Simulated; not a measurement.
The calculation used DFT PBE, scalar-relativistic, plane waves, PAW. Settings: cutoff 420 eV, Γ-centred meshes spaced at most about 0.3 Å⁻¹ (2π included), Gaussian smearing. No spin polarisation in the final relaxations.

All energies are static (0 K, no zero-point motion). All come from trial cells, and lower structures may exist.

Problem. These unrelaxed guesses for MgZn3O4 are each relaxed within their symmetry. Order them by the energy at which they end, lowest first.
A.

```cif
data_structure
_symmetry_space_group_name_H-M 'P-43m'
_symmetry_Int_Tables_number 215
_cell_length_a 4.5983
_cell_length_b 4.5983
_cell_length_c 4.5983
_cell_angle_alpha 90.000
_cell_angle_beta 90.000
_cell_angle_gamma 90.000
_cell_volume 97.23
loop_
_atom_site_label
_atom_site_type_symbol
_atom_site_symmetry_multiplicity
_atom_site_Wyckoff_symbol
_atom_site_fract_x
_atom_site_fract_y
_atom_site_fract_z
_atom_site_occupancy
Mg1 Mg 1 a 0.00000 0.00000 0.00000 1
Zn1 Zn 3 c 0.50000 0.00000 0.50000 1
O1 O 4 e 0.25000 0.75000 0.75000 1
```

B.

```cif
data_structure
_symmetry_space_group_name_H-M 'Pm-3m'
_symmetry_Int_Tables_number 221
_cell_length_a 4.5983
_cell_length_b 4.5983
_cell_length_c 4.5983
_cell_angle_alpha 90.000
_cell_angle_beta 90.000
_cell_angle_gamma 90.000
_cell_volume 97.23
loop_
_atom_site_label
_atom_site_type_symbol
_atom_site_symmetry_multiplicity
_atom_site_Wyckoff_symbol
_atom_site_fract_x
_atom_site_fract_y
_atom_site_fract_z
_atom_site_occupancy
Mg1 Mg 1 a 0.00000 0.00000 0.00000 1
Zn1 Zn 3 c 0.50000 0.00000 0.50000 1
O1 O 3 d 0.00000 0.50000 0.00000 1
O2 O 1 b 0.50000 0.50000 0.50000 1
```

Solution. A (ends in P-43m, 0 meV/atom), B (ends in Pm-3m, 88 meV/atom).

With atoms moved at random, P-43m came back. Other cells relaxed within their symmetry can be saddle points. Some types were kept out of the candidates beforehand, so the set may lack a known form.

Time and hardware: of two of the runs behind this (PBE cell relaxation; inputs of 8 atoms), the shorter needed 5 s of wall time and the longer 15 s, on one thread of Intel Xeon 6975P-C (Granite Rapids). Launch command: `dft run input.yaml --threads 1 --pin off --max-ram 2560MiB --backend cpu --events-out ev --progress --plain --runs-dir out`. The hosts were shared, and the program was a development build.
